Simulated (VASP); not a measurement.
# TiO₂: screened Coulomb integrals of an active space by constrained RPA

TiO₂, molecule in box, 3 atoms in the cell. PBE, constrained RPA for the effective Coulomb interaction; PAW potentials O_GW, Ti_sv_GW (PBE set).

Room added around the molecule (Å): 8; Target states: HOMO-1 to LUMO+1; Empty bands asked for: 260; Cutoff of the response function (eV): 80.

## Input

INCAR.step1:
```
  ALGO = Normal
  EDIFF = 1E-7
  ENCUT = 420
  GGA = PE
  ISMEAR = -1
  LASPH = T
  LCHARG = F
  LWAVE = T
  NELM = 150
  PREC = Accurate
  SIGMA = 0.02
```

INCAR.step2, as INCAR.step1 but for:
```
- NELM = 150
+ LOPTICS = T
+ NBANDS = 272
+ NELM = 40
+ NELMIN = 12
```

INCAR.step3:
```
  ENCUT = 420
  PREC = Accurate
  ISMEAR = -1
  SIGMA = 0.02
  LASPH = True
  GGA = PE
  ALGO = CRPA
  NBANDS = 272
  ENCUTGW = 80
  PRECFOCK = Fast
  LOCALIZED_BASIS = BLOCH
  LWAVE = False
  LCHARG = False
  NCRPA_BANDS = 11 12 13 14
  NTARGET_STATES = 11 12 13 14
```

KPOINTS:
```
k-points
0
Gamma
  1 1 1
```

POSCAR:
```
TiO2
1.0
    9.9800000000      0.0000000000      0.0000000000
    0.0000000000      9.4200000000      0.0000000000
    0.0000000000      0.0000000000      9.2200000000
O Ti
2 1
Direct
    0.5990531000      0.5754140100      0.5662039100
    0.4009469000      0.4304458600      0.4337960900
    0.5202955800      0.4245859900      0.5539479400
```

Commands (each step's output is kept before the next begins):
```
cat potpaw_PBE.64/O_GW/POTCAR potpaw_PBE.64/Ti_sv_GW/POTCAR > POTCAR
cp INCAR.step1 INCAR
mpirun -np 4 vasp_std > vasp.out
cp INCAR.step2 INCAR
mpirun -np 4 vasp_std > vasp.out
cp INCAR.step3 INCAR
mpirun -np 4 vasp_std > vasp.out
```

## Result

- Screened Coulomb integral, mean over all pairs of target states (eV): 7.50
- Bare Coulomb integral, mean over all pairs (eV): 9.44
- Screened exchange between different states, mean (eV): 0.24
- Bare exchange between different states, mean (eV): 0.30

Target levels:

| Band | Energy (eV) | Occupation |
|---|---|---|
| 11 | -6.42 | 1.00 |
| 12 | -5.41 | 1.00 |
| 13 | -3.11 | 0.00 |
| 14 | -2.43 | 0.00 |

Screened density-density integrals (eV):

| Band | 11 | 12 | 13 | 14 |
|---|---|---|---|---|
| 11 | 8.98 | 8.24 | 6.54 | 7.65 |
| 12 | 8.24 | 9.18 | 6.44 | 7.38 |
| 13 | 6.54 | 6.44 | 6.88 | 7.01 |
| 14 | 7.65 | 7.38 | 7.01 | 8.50 |

Screened exchange integrals (eV):

| Band | 11 | 12 | 13 | 14 |
|---|---|---|---|---|
| 11 | 8.98 | 0.39 | 0.11 | 0.14 |
| 12 | 0.39 | 9.18 | 0.06 | 0.05 |
| 13 | 0.11 | 0.06 | 6.88 | 0.66 |
| 14 | 0.14 | 0.05 | 0.66 | 8.50 |

Bare density-density integrals (eV):

| Band | 11 | 12 | 13 | 14 |
|---|---|---|---|---|
| 11 | 12.14 | 11.45 | 7.29 | 9.11 |
| 12 | 11.45 | 12.81 | 6.71 | 7.98 |
| 13 | 7.29 | 6.71 | 8.68 | 9.71 |
| 14 | 9.11 | 7.98 | 9.71 | 12.98 |

VASP 6.6.1 took 54 s on 4 cores (AMD EPYC 9R45 (Zen 5)), a shared host.
